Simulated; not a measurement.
# Bi$_{2}$TeI$_{2}$, a cell with a point defect

```
CELL_PARAMETERS angstrom
6.71705 3.87526 -0.00025
-2.23941 3.87595 -0.00090
0.00051 -0.00134 7.03938
ATOMIC_POSITIONS crystal
Te 0.84042 0.54407 0.40200
I 0.14237 0.49585 0.74345
I 0.66923 0.01167 0.79141
Bi 0.97017 0.02305 0.00928
Bi 0.51911 0.46355 0.05130
```

The numbers come from plane-wave PAW DFT: PBE, collinear spin, 420 eV, 3×4×3 (shifted by 0.5, 0.5, 0 steps) k points, fermi-dirac occupations (width 0.1 eV). Nothing was relaxed.

The state carries no moments; the state need not be the lowest.

Q: Describe some of the short contacts.

A: I–Bi at 2.79 Å: least valence density 0.42 e/Å³ and ELF 0.43 there. Te–I at 3.36 Å: least valence density 0.16 e/Å³ and ELF 0.23 there. Te–Bi at 3.53 Å: least valence density 0.15 e/Å³ and ELF 0.45 there. These are pseudo-fields; inside the PAW spheres they differ from the all-electron ones.

Q: Which element gives electrons and which takes them?

A: Bader charges in e: Bi +0.29 to +0.75, Te -0.40, I -0.38 to -0.25. In the mean Bi gives up most and Te takes most.

Q: Where is the largest force?

A: The largest is on Bi4: 2.42 eV/Å, components (0.75, 0.47, 2.25). It makes 145° with the line to a nearest neighbour, I3 at 2.79 Å, pointing away from it.

Q: Is it stable against the elements?

A: 0.39 eV an atom against the elements' usual phases (free molecules for gases, crystals otherwise, with no correction for O₂ or N₂), so at this geometry it isn't bound against them. Relaxing would lower it.

Q: Is there a gap?

A: Counting bands on this mesh leaves a gap of 0.23 eV, but it is narrow, so a finer mesh and a narrower smearing would have to settle it.

Q: Is the cell too large or too small?

A: The pressure is -0.2 GPa (compression positive), so with the atoms held at these fractions the cell is close to zero pressure; the forces are large, so a full relaxation may end otherwise. The principal stresses -1.2, 0.2, 0.6 GPa differ, so its shape would change too.

Origin: a cell with a point defect, so it need not be a known compound. Caveats: the input typed no starting moments; the k mesh is coarse if the cell is a metal; atoms or cell far from equilibrium; the gap is not wide against the smearing.

Run time: the run behind this (5 atoms in its input) took 53 s (wall time) on one thread (processor not recorded). The program was a development build.
